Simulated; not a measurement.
**Sn started on a Zn site and Sn started on a Zn site, 4.55 Å apart on the ideal sites in wurtzite ZnO, 96 atoms, charge 0**

All numbers below come from an electronic-structure code, DFT, PBEsol, PAW, plane waves.

Command:

```sh
dft run in.yaml --threads 8 --pin off --max-ram 118750MiB --runs-dir r --events-out ev --progress --plain --backend cuda --devices 0, --max-vram 170GiB
```

The input less its lattice and atoms:

```yaml
crystal:
  symmetry: { detect: false }
kpoints:
  mp_grid: { grid: [1, 1, 1], shift: [0.25, 0.25, 0.25] }
hamiltonian:
  xc: pbesol
scf:
  occupations: { method: fermi_dirac, width: 0.01 }
relax:
  f_tol: 0.03
  max_steps: 80
  escape_saddle: false
  adjacent_minimum: "off"
output:
  forces: true
  eigenvalues: true
  populations: true
```

Start:

```xyz
96
Lattice="9.6898 0.0000 0.0000 0.0000 11.1888 0.0000 0.0000 0.0000 10.4290" Properties=species:S:1:pos:R:3 pbc="T T T"
Zn    1.6025    0.9208    2.5965
Zn    1.5977    0.9360    7.8108
Zn    0.0035    3.7178    2.6164
Zn    9.6727    3.7058    7.8367
Zn    4.8507    0.9309    7.8246
Zn    3.2281    3.7717    2.6078
Zn    3.2058    3.7233    7.8421
Zn    1.6124    6.5536    2.5817
Zn    1.6448    6.5162    7.8010
Zn    9.6654    9.3787    2.6408
Zn    0.0111    9.3039    7.8521
Zn    8.0932    0.9314    2.6297
Zn    8.0531    0.9102    7.8119
Zn    6.4364    3.7144    2.6298
Zn    6.4539    3.7405    7.8341
Zn    4.8238    6.5077    2.5988
Zn    4.8298    6.5450    7.8044
Zn    3.2351    9.3269    2.6071
Zn    3.2347    9.2897    7.8125
Zn    8.0632    6.5097    2.6237
Zn    8.0738    6.4976    7.8149
Zn    6.4441    9.3456    2.6085
Zn    6.4324    9.3391    7.8172
Zn    9.6821    1.8910    5.2248
Zn    9.6700    1.8845   10.3999
Zn    3.2636    1.8822    5.1996
Zn    3.2286    1.8664   10.3723
Zn    1.5890    4.6685    5.1689
Zn    1.5992    4.6775   10.4131
Zn    0.0018    7.4505    5.2058
Zn    0.0337    7.4587    0.0091
Zn    6.4521    1.8686    5.1940
Zn    6.4788    1.8521    0.0192
Zn    4.8493    4.6275   10.4202
Zn    3.2314    7.4461    5.2025
Zn    3.2206    7.4693    0.0267
Zn    1.6272   10.2631    5.2196
Zn    1.6300   10.2791    0.0027
Zn    8.1017    4.6421    5.2282
Zn    8.0651    4.6635   10.4239
Zn    6.4705    7.4551    5.1723
Zn    6.4516    7.4407    0.0342
Zn    4.8782   10.2543    5.2181
Zn    4.8379   10.2329    0.0118
Zn    8.0715   10.2688    5.2126
Zn    8.0733   10.2589    0.0373
Sn    4.8832    0.9499    2.5812
Sn    4.8234    4.6345    5.2180
O     0.0093    1.8412    1.9796
O     9.6855    1.8526    7.1803
O     3.2465    1.8814    1.9294
O     3.2692    1.8772    7.1394
O     1.6067    4.6755    2.0094
O     1.6613    4.6666    7.1924
O     0.0138    7.4408    1.9729
O     0.0069    7.4762    7.1821
O     6.4772    1.8517    2.0066
O     6.4726    1.8820    7.1995
O     4.8605    4.6618    1.9896
O     4.8438    4.6469    7.1642
O     3.2227    7.4703    1.9575
O     3.2415    7.5064    7.1708
O     1.6490   10.2322    1.9552
O     1.6249   10.2271    7.1798
O     8.0122    4.6894    1.9548
O     8.0345    4.6943    7.1691
O     6.4648    7.4560    1.9860
O     6.4469    7.4415    7.1935
O     4.8363   10.2482    1.9869
O     4.8463   10.2472    7.1779
O     8.0526   10.2652    1.9723
O     8.0490   10.2315    7.1875
O     1.5924    0.9162    4.5824
O     1.6084    0.9747    9.8189
O     9.6675    3.7043    4.5871
O     9.6846    3.7237    9.7998
O     4.8270    0.9360    4.5579
O     4.8445    0.9035    9.8144
O     3.2134    3.7233    4.5527
O     3.2611    3.7367    9.8059
O     1.6341    6.5277    4.5912
O     1.6118    6.5261    9.8002
O     0.0131    9.2931    4.5652
O     9.6703    9.3002    9.8073
O     8.0969    0.9663    4.5581
O     8.0527    0.9119    9.8148
O     6.4395    3.7000    4.5690
O     6.4817    3.7341    9.7633
O     4.8696    6.5052    4.5964
O     4.8820    6.5490    9.7862
O     3.1907    9.3590    4.5545
O     3.2643    9.2892    9.7649
O     8.0899    6.4984    4.6011
O     8.0855    6.5311    9.7812
O     6.4685    9.2980    4.5380
O     6.4702    9.3615    9.7609
```

Steps:

```
 step  energy less the first (eV)  largest force component (eV/Å)
start                       0.000                           1.947
    1                      -1.477                           1.027
    2                      -2.176                           0.216
    3                      -2.208                           0.150
    4                      -2.226                           0.033
    5                      -2.227                           0.013
```

End:

```xyz
96
Lattice="9.6898 0.0000 0.0000 0.0000 11.1888 0.0000 0.0000 0.0000 10.4290" Properties=species:S:1:pos:R:3 pbc="T T T"
Zn    1.5834    0.9228    2.6067
Zn    1.5795    0.9076    7.8283
Zn    0.0014    3.7192    2.6126
Zn    9.6859    3.7222    7.8181
Zn    4.8418    0.9343    7.7656
Zn    3.2034    3.7721    2.5296
Zn    3.1628    3.7307    7.8996
Zn    1.5882    6.5298    2.6110
Zn    1.6050    6.5306    7.8141
Zn    0.0012    9.3182    2.5936
Zn    9.6877    9.3133    7.8239
Zn    8.1022    0.9168    2.6078
Zn    8.1082    0.9070    7.8294
Zn    6.4977    3.7508    2.5023
Zn    6.5050    3.7358    7.8926
Zn    4.8421    6.5675    2.4924
Zn    4.8377    6.5988    7.8845
Zn    3.1999    9.2823    2.5996
Zn    3.1946    9.3213    7.8026
Zn    8.0986    6.5202    2.6092
Zn    8.0729    6.5282    7.8077
Zn    6.4949    9.2749    2.6019
Zn    6.4883    9.3178    7.8036
Zn    0.0039    1.8738    5.2115
Zn    0.0005    1.8677    0.0057
Zn    3.1614    1.8650    5.3009
Zn    3.2135    1.8464   10.3390
Zn    1.5883    4.6865    5.2220
Zn    1.5847    4.6779    0.0039
Zn    9.6868    7.4722    5.2142
Zn    9.6859    7.4593   10.4190
Zn    6.5522    1.8411    5.3034
Zn    6.4707    1.8407   10.3301
Zn    4.8423    4.6763   10.3926
Zn    3.1885    7.5030    5.2107
Zn    3.1958    7.4707   10.4159
Zn    1.6001   10.2648    5.2002
Zn    1.6033   10.2493    0.0019
Zn    8.1236    4.6753    5.2161
Zn    8.1037    4.6770   10.4199
Zn    6.4872    7.4891    5.2075
Zn    6.4887    7.4692   10.4166
Zn    4.8462   10.1958    5.2762
Zn    4.8435   10.2109   10.2993
Zn    8.0942   10.2477    5.2043
Zn    8.0841   10.2482    0.0018
Sn    4.8309    0.8539    2.6861
Sn    4.9010    4.6986    5.2597
O     9.6851    1.8662    1.9744
O     9.6877    1.8680    7.1772
O     3.1515    1.9088    1.8936
O     3.1886    1.8818    7.2596
O     1.5831    4.6820    1.9695
O     1.6008    4.6669    7.1856
O     9.6866    7.4665    1.9600
O     9.6842    7.4588    7.1798
O     6.5206    1.8749    1.8851
O     6.4967    1.8811    7.2632
O     4.8515    4.6694    1.9594
O     4.8256    4.6704    7.4361
O     3.1843    7.4411    1.9499
O     3.2207    7.4569    7.1762
O     1.6120   10.2563    1.9728
O     1.5945   10.2538    7.1666
O     8.1143    4.6773    1.9548
O     8.0787    4.6621    7.1831
O     6.5028    7.4346    1.9515
O     6.4550    7.4548    7.1748
O     4.8516   10.0644    1.8389
O     4.8422   10.2264    7.2377
O     8.0780   10.2509    1.9721
O     8.0882   10.2518    7.1703
O     1.6089    0.9369    4.5752
O     1.5893    0.9129    9.7901
O     0.0176    3.7287    4.5794
O     0.0016    3.7179    9.7839
O     4.8513    0.9495    4.9116
O     4.8397    0.9156    9.7607
O     3.1640    3.6935    4.5270
O     3.2056    3.7395    9.8540
O     1.6050    6.5360    4.5820
O     1.6003    6.5242    9.7785
O     0.0056    9.3191    4.5632
O     9.6889    9.3169    9.7900
O     8.1050    0.9139    4.5747
O     8.1003    0.9129    9.7913
O     6.6059    3.6316    4.4796
O     6.4784    3.7366    9.8490
O     4.8287    6.6926    4.4697
O     4.8419    6.5641    9.8437
O     3.2206    9.3540    4.5706
O     3.1905    9.3164    9.7620
O     8.0808    6.5302    4.5805
O     8.0832    6.5252    9.7733
O     6.4695    9.3429    4.5732
O     6.4958    9.3158    9.7634
```

Self-consistency was reached.

Time: 7.6 s of wall time on one NVIDIA GB200 with 8 processor threads, on a host shared with other runs; peak host memory 2 GiB.

Q: How much energy did the relaxation gain, and which atom moved most?

A: 2.23 eV in 5 steps, from a start with small random displacements; atom 77 (O) moved 0.35 Å, the median atom 0.05 Å (drift of the whole cell removed).

The one k point has no symmetry partners, which can distort the end along one axis.
